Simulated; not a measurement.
# What strain does to HfOSe (Janus 1T monolayer)

HfOSe (Janus 1T monolayer), relaxed with r2SCAN. In-plane lattice: a = 3.454 Å, b = 3.454 Å, γ = 120.0°; thickness between the outer nuclei 2.52 Å. Around Hf lie 3 O at 2.15 Å and 3 Se at 2.64 Å; around O lie 3 Hf at 2.15 Å; around Se lie 3 Hf at 2.64 Å.

The axes x, y and z are those of this cell:
```xyz
3
Lattice="3.4539 0.0000 0.0000 -1.7269 2.9912 0.0000 0.0000 0.0000 30.0417" Properties=species:S:1:pos:R:3 pbc="T T F"
Hf    0.0000    0.0000    9.3091
O     0.0000    1.9941   10.1073
Se    1.7269    0.9971    7.5835
```
The sheet repeats along a and b alone.

Unstrained: PBE gives an indirect gap of 1.203 eV, from Γ to Γ–M (0.80 of the way from Γ); the least direct gap is 1.764 eV at Γ. The r2SCAN gap is indirect, 1.521 eV (Γ to Γ–M (0.80 of the way from Γ)), below the direct gap of 2.071 eV at Γ. HSE06 gives an indirect gap of 1.995 eV, from Γ to Γ–M (0.80 of the way from Γ); the least direct gap is 2.637 eV at Γ. Meshes: PBE 12×12×1, r2SCAN 12×12×1, HSE06 6×6×1. Strains are changes of length per length. After each strain the atoms were relaxed again with r2SCAN within the symmetry that the strain leaves, so tilts or polar shifts that break it weren't tested; points keep the names that they have in the unstrained zone. Simulation only: spin-unpolarised, and no claim that this is the phase found in nature.

Changes of the least gap in eV (an overlap counts as a negative gap):
```tsv
strain	area change (%)	space group	PBE	r2SCAN	HSE06	energy rise, r2SCAN (meV/atom)
in-plane biaxial -3.0 %	-5.9	–	-0.470	-0.495	-0.539	33.1
in-plane biaxial -5.0 %	-9.7	–	-0.843	-0.892	-0.967	95.3
```

In-plane biaxial -3.0 %. HSE06: the gap goes from 1.995 to 1.456 eV (-0.539 eV); the edges go from Γ → Γ–M (0.80) to Γ → M. Stress change with r2SCAN, compression positive: xx +5.43, yy +5.43 N/m.

In-plane biaxial -5.0 %. HSE06: the gap goes from 1.995 to 1.028 eV (-0.967 eV); the edges go from Γ → Γ–M (0.80) to Γ → M. Stress change with r2SCAN, compression positive: xx +9.76, yy +9.76 N/m.

No spin-orbit coupling is included; it can move band edges with weight on the heavy atoms by tenths of an eV.

Where an edge lies off the special points, it is a point of the mesh or the k point where a search put PBE's edge or least direct gap, reused for the other functionals, whose own edges may lie a little apart.

The meshes of the hybrids are coarse, so their gaps aren't converged to the digits shown.

For some runs the program warns that the potential is rough where the density is thin, which bears on empty states near the vacuum.

Wall time of the runs with 3 atoms in the input: PBE single point (3 runs), 12 to 14 s each; r2SCAN single point (3 runs), 25 to 29 s each; HSE06 single point (3 runs), 4.1 to 5.2 min each. They ran on 4 threads of Intel Xeon at 2.5 GHz (Skylake/Cascade Lake). Launch command: `dft run input.yaml --threads 4 --pin off --max-ram 5529MiB --backend cpu --events-out ev --progress --plain --runs-dir out`. The times give a sense of scale, and aren't a controlled comparison. The hosts were shared with other jobs. The program was a development build.
